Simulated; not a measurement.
Theory: DFT PBE, scalar-relativistic, plane waves, PAW. Settings: cutoff 420 eV, Γ-centred meshes spaced at most about 0.3 Å⁻¹, and about 0.25 Å⁻¹ or finer for metals (2π included), Gaussian smearing. No spin polarisation.

Each guess is relaxed in cell and atoms at zero pressure, on a coarse mesh first where it starts far from rest and then on a converged one. The steps can't lower the symmetry of the start, but it can rise. Energies are static (0 K, no zero-point motion).

Two unrelaxed guesses for Cs4In:

A.

```yaml
crystal:
  lattice:
    - [6.60288, 0.00000, 0.00000]
    - [0.00000, 6.60288, 0.00000]
    - [0.00000, 0.00000, 6.60288]
  atoms:
    - { symbol: Cs, position: [0.24378, 0.75622, 0.75622] }
    - { symbol: Cs, position: [0.75622, 0.24378, 0.75622] }
    - { symbol: Cs, position: [0.75622, 0.75622, 0.24378] }
    - { symbol: Cs, position: [0.24378, 0.24378, 0.24378] }
    - { symbol: In, position: [0.00000, 0.00000, 0.00000] }
```

B.

```yaml
crystal:
  lattice:
    - [0.00000, 5.38768, 5.38768]
    - [5.38768, 0.00000, 5.38768]
    - [5.38768, 5.38768, 0.00000]
  atoms:
    - { symbol: Cs, position: [0.88000, 0.88000, 0.36000] }
    - { symbol: Cs, position: [0.88000, 0.36000, 0.88000] }
    - { symbol: Cs, position: [0.36000, 0.88000, 0.88000] }
    - { symbol: Cs, position: [0.88000, 0.88000, 0.88000] }
    - { symbol: In, position: [0.00000, 0.00000, 0.00000] }
```

Problem. Do they relax into the same structure? If not, which is lower?

Solution. No. A ends lower, by 179 meV/atom. A: P-43m at 57.6 Å³/atom → P-43m at 98.1 Å³/atom; B: F-43m at 62.6 Å³/atom → F-43m at 213.6 Å³/atom. Counting all near atoms (those within 1.25 times the shortest distance at each site), the end of A and the end of B both have Cs 1, In 4. End of A. Conventional cell: a = 7.886 Å. Around Cs lie 1 In at 3.70 Å and 3 Cs at 5.11 Å; around In lie 4 Cs at 3.70 Å. End of B. Conventional cell: a = 16.227 Å. Cs is surrounded by 1 In at 3.70 Å; around In lie 4 Cs at 3.70 Å.

Ends held by symmetry can be saddle points. Neither end is the lowest form computed: that has space group Im-3m (No. 229) and lies 87 meV/atom below the better end. Even the lowest of the cells shown lies +0.17 eV/atom against the elements. Some structure types and database cells were kept out of the candidates from the start, so a known form may be missing.
